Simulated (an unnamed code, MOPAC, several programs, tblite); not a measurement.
Energy against volume for Rb2IBr, ordered on the rocksalt lattice (R-3m) with 4 atoms a cell, at fixed shape and fractional coordinates, computed by several methods (PBE and r2SCAN, where shown, with plane waves in the unnamed code); the cell shown is that of r2SCAN. With free coordinates or axes held, a curve is too stiff, and on another method's shape its minimum isn't the method's own volume. The symmetry is R-3m (No. 166, trigonal); a = 5.054 Å, c = 24.856 Å in the conventional setting, 45.81 Å³ an atom. Br is surrounded by 6 Rb at 3.50 Å; I is surrounded by 6 Rb at 3.66 Å; Rb is surrounded by 3 Br at 3.50 Å and 3 I at 3.66 Å. All values are calculated for a non-magnetic cell, which may be hypothetical. Energies count from each curve's lowest point; fits are third-order Birch-Murnaghan.

```yaml
crystal:
  lattice:
    - [2.52676, 1.45882, 8.28549]
    - [-2.52676, 1.45882, 8.28549]
    - [0.00000, -2.91765, 8.28549]
  atoms:
    - { symbol: Br, position: [0.00000, 0.00000, 0.00000] }
    - { symbol: I, position: [0.50000, 0.50000, 0.50000] }
    - { symbol: Rb, position: [0.25573, 0.25573, 0.25573] }
    - { symbol: Rb, position: [0.74427, 0.74427, 0.74427] }
```

light PBE (260 eV, its own mesh), on the shape of the cell shown:
```csv
V (Å³/atom),E (meV/atom)
42.147,41.17
43.979,21.85
45.812,19.15
47.644,0.87
49.477,0.00
51.309,13.06
```
The points scatter about a smooth fit, as a low cutoff and a light mesh can make them, so no fit is quoted.

PM7 (MOPAC), on the shape of the cell shown, as a cluster of 48 atoms at the zone centre:

| V (Å³/atom) | E (meV/atom) |
| --- | --- |
| 40.314 | 315.37 |
| 43.063 | 146.72 |
| 45.812 | 53.06 |
| 48.560 | 7.71 |
| 51.309 | 0.00 |

The lowest point is an end point, so the minimum isn't bracketed.

GFN2-xTB (tblite), on the shape of the cell shown, as a cluster of 48 atoms at the zone centre:
```
V (Å³/atom)  E (meV/atom)
     40.314        185.14
     43.063        118.46
     45.812         67.75
     48.560         29.39
     51.309          0.00
```
The lowest point is an end point, so the minimum isn't bracketed.

PBE, on the shape of its own relaxed cell:
```csv
V (Å³/atom),E (meV/atom)
44.802,6.34
46.232,1.48
47.662,0.00
49.092,1.34
50.521,5.05
```
V₀ = 47.65 Å³ an atom and B₀ = 11 GPa.

r2SCAN, on the shape of its own relaxed cell:

| V (Å³/atom) | E (meV/atom) |
| --- | --- |
| 43.063 | 7.68 |
| 44.437 | 1.90 |
| 45.812 | 0.00 |
| 47.186 | 1.33 |
| 48.560 | 5.35 |

V₀ = 45.89 Å³ an atom and B₀ = 12 GPa.

Wall-clock times, where recorded: PBE single point in the unnamed code (11 runs, 4 atoms), 0.59 to 4.2 s each on 2 threads; r2SCAN single point in the unnamed code (5 runs, 4 atoms), 9.5 to 11 s each on 2 threads. They ran on Arm Neoverse V1. Each time covers all that its run computed. The hosts were shared, so the times are rough. The unnamed code was a development build.
